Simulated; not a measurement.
## Polymorphs of Be3Zn2O5

These are results of DFT PBE, scalar-relativistic, plane waves, PAW, not measurements. Settings: cutoff 420 eV, Γ-centred meshes spaced at most about 0.3 Å⁻¹ (2π included), Gaussian smearing. No spin polarisation.

The zero of energy is the elements' standard structures at the same level (O₂ as a molecule); no fitted shifts are applied.

All energies are static (0 K, no zero-point motion). Only the structures computed here compete, so a lower one can exist. Kohn–Sham gaps at this level usually fall short of measured ones.

Invented guesses were relaxed alike, and ends that match in structure were merged. ΔE counts from the first row. Coordination counts O atoms around Be and Zn (those within 1.25 times the shortest such distance or 1.15 times the sum of covalent radii, 1.27 where that leaves under three; a plus sign parts nearer from farther groups; a slash parts the counts of unlike sites). The ends were matched against large subsets of the Crystallography Open Database and the Materials Project, so a missing match doesn't prove that a structure is unreported.

| # | reached from | type and space group | atoms | Å³/atom | coordination | ΔE (meV/atom) | gap on mesh (eV) | in databases |
| --- | --- | --- | --- | --- | --- | --- | --- | --- |
| 1 | Be and Zn ordered on rock salt sites | I4/mmm (No. 139) | 10 | 8.1 | Be 1+1/2, Zn 5+1 | 0 | 2.28 | no match |
| 2 | Be and Zn ordered on rock salt sites | R-3m (No. 166) | 10 | 7.7 | Be 6, Zn 6 | 5 | 3.20 | no match |
| 3 | Be and Zn ordered on rock salt sites | R-3m (No. 166) | 10 | 7.7 | Be 6, Zn 6 | 11 | 2.62 | no match |

The lowest: Space group I4/mmm (No. 139), tetragonal, a = 2.917 Å, c = 19.020 Å. Around Be on a site of symmetry 4mm lie 1 O at 1.61 Å, 1 O at 1.90 Å and 4 O at 2.06 Å; Be on a site of symmetry 4/mmm is surrounded by 2 O at 1.61 Å; Zn has 5 O at 2.03–2.07 Å and 1 O at 2.37 Å; around O on a site of symmetry 4mm lie 1 Be at 1.90 Å, 4 Zn at 2.07 Å and 1 Zn at 2.37 Å; O on a second site of symmetry 4mm is surrounded by 1 Be at 1.61 Å, 1 Zn at 2.03 Å and 4 Be at 2.06 Å; 1 more site not described. Its energy over the elements is −1.723 eV/atom. A negative formation energy is needed for stability but isn't enough: competing phases decide. An observed structure of this formula, if there is one, may be missing.

Space group I4/mmm (No. 139). a = 2.917 Å, b = 2.917 Å, c = 19.020 Å, α = 90.00°, β = 90.00°, γ = 90.00°
```
atom  site  symmetry       x       y       z
  Be    4e       4mm  0.5000  0.5000  0.0848
  Be    2a     4/mmm  0.0000  0.0000  0.0000
  Zn    4e       4mm  0.0000  0.0000  0.1911
   O    4e       4mm  0.5000  0.5000  0.1845
   O    4e       4mm  0.5000  0.5000  0.4155
   O    2b     4/mmm  0.5000  0.5000  0.0000
```

The second: Space group R-3m (No. 166), trigonal, a = 2.755 Å, c = 35.004 Å. Be on a site of symmetry 3m has 6 O at 1.88–1.90 Å; around Be on a site of symmetry -3m lie 6 O at 1.88 Å; Zn is surrounded by 6 O at 2.11 Å; O on a site of symmetry 3m is surrounded by 3 Be at 1.88 Å and 3 Zn at 2.11 Å; 2 more sites not described. Counting O atoms around Be and Zn, the first has Be 1+1/2, Zn 5+1 and the second has Be 6, Zn 6. Cells relaxed within their symmetry can be saddle points. Some structure types and database cells were kept out of the candidates from the start, so a known form may be missing.
